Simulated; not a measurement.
The calculation used DFT PBE, scalar-relativistic, plane waves, PAW. Settings: cutoff 420 eV, Γ-centred meshes spaced at most about 0.3 Å⁻¹, and about 0.25 Å⁻¹ or finer for metals (2π included), Gaussian smearing. No spin polarisation.

All energies are static (0 K, no zero-point motion).

Question: Order these relaxed structures of TaH by energy, lowest first, with the energy over the lowest of them.
1.

```
Ta H
1.0
     2.87932    0.00000    0.00000
    -1.43966    2.49356    0.00000
     0.00000    0.00000    3.65493
Ta H
1 1
Direct
  0.00000 0.00000 0.50000
  0.00000 0.00000 0.00000
```

2.

```
Ta H
1.0
     5.62793    0.00000    0.00000
     0.00000    5.62793    0.00000
     0.00000    0.00000    2.84881
Ta H
4 4
Direct
  0.21068 0.71068 0.50000
  0.78932 0.28932 0.50000
  0.28932 0.21068 0.50000
  0.71068 0.78932 0.50000
  0.61664 0.11664 0.00000
  0.38336 0.88336 0.00000
  0.88336 0.61664 0.00000
  0.11664 0.38336 0.00000
```

3.

```
Ta H
1.0
     1.75394   -2.41747    0.00000
     1.75394    2.41747    0.00000
     0.00000    0.00000    4.88089
Ta H
2 2
Direct
  0.50000 0.00000 0.50000
  0.00000 0.50000 0.00000
  0.00000 0.00000 0.25000
  0.00000 0.00000 0.75000
```

Answer: 3 (0 meV/atom), 2 (644 meV/atom), 1 (873 meV/atom). Forms: cell 3 Cccm; cell 2 P4/mbm; cell 1 P6/mmm. Counting H atoms around Ta (those within 1.25 times the shortest such distance or 1.15 times the sum of covalent radii, 1.27 where that leaves under three; a plus sign parts nearer from farther groups): cell 3 has Ta 4; cell 2 has Ta 2+4; cell 1 has Ta 2. Origin: cell 1 and cell 2, invented; cell 3, invented, then shaken at random and relaxed again.

These runs have no spin–orbit coupling, which can matter for Ta. With hydrogen, zero-point motion can shift such differences by 10 meV/atom or more. Cells relaxed within their symmetry can be saddle points. Some types were kept out of the candidates beforehand, so the set may lack a known form.
